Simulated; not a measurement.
The calculation used an electronic-structure code, DFT PBE, scalar-relativistic, plane waves, PAW. Settings: cutoff 420 eV, Γ-centred meshes spaced at most about 0.3 Å⁻¹, and about 0.25 Å⁻¹ or finer for metals (2π included), Gaussian smearing. No spin polarisation in the final relaxations.

These are static total energies at zero pressure. All come from trial cells, and lower structures may exist.

Task: These unrelaxed guesses for LaTaO4 are each relaxed within their symmetry. Order them by the energy at which they end, lowest first.
A.

```
CELL_PARAMETERS angstrom
-3.06399 3.06399 2.63772
3.06399 -3.06399 2.63772
3.06399 3.06399 -2.63772
ATOMIC_POSITIONS crystal
La 0.50000 0.50000 0.00000
Ta 0.00000 0.00000 0.00000
O 0.75424 0.75424 0.50847
O 0.24576 0.24576 0.49153
O 0.75424 0.24576 0.00000
O 0.24576 0.75424 0.00000
```

B.

```
CELL_PARAMETERS angstrom
2.54725 -4.17843 0.00000
2.54725 4.17843 0.00000
0.00000 0.00000 3.98263
ATOMIC_POSITIONS crystal
La 0.50000 0.50000 0.00000
Ta 0.00000 0.00000 0.50000
O 0.16943 0.83057 0.00000
O 0.83057 0.16943 0.00000
O 0.00000 0.50000 0.50000
O 0.50000 0.00000 0.50000
```

C.

```
CELL_PARAMETERS angstrom
3.85248 0.00000 0.00000
0.00000 3.85248 0.00000
0.00000 0.00000 6.18990
ATOMIC_POSITIONS crystal
La 0.50000 0.50000 0.00000
Ta 0.50000 0.50000 0.50000
O 0.50000 0.50000 0.72096
O 0.50000 0.50000 0.27904
O 0.00000 0.00000 0.50000
O 0.00000 0.00000 0.00000
```

Result: C (ends in P4/mmm, 0 meV/atom), B (ends in Cmmm, 39 meV/atom), A (ends in I4/mmm, 263 meV/atom).

Weakly bound directions are ill-defined at this level, which has no dispersion term (I4/mmm), and this can change margins and order among such cells. These runs have no spin–orbit coupling, which can matter for Ta. A magnetic state wasn't ruled out in cells without spin, among them Cmmm. Cells relaxed within their symmetry can be saddle points. The part of the Crystallography Open Database at hand lists LaTaO4 in space groups No. 14, 36, 61; no cell shown has one of them. Some types were kept out of the candidates beforehand, so the set may lack a known form.

Timing: 3 of the runs behind this (PBE cell relaxation; inputs of 6 atoms) took 92 s to 2.7 min of wall time each, on one thread of AMD EPYC 7R13 (Zen 3). Launch command: `dft run input.yaml --threads 1 --pin off --max-ram 2560MiB --backend cpu --events-out ev --progress --plain --runs-dir out`. The hosts were shared with other jobs. The program was a development build.
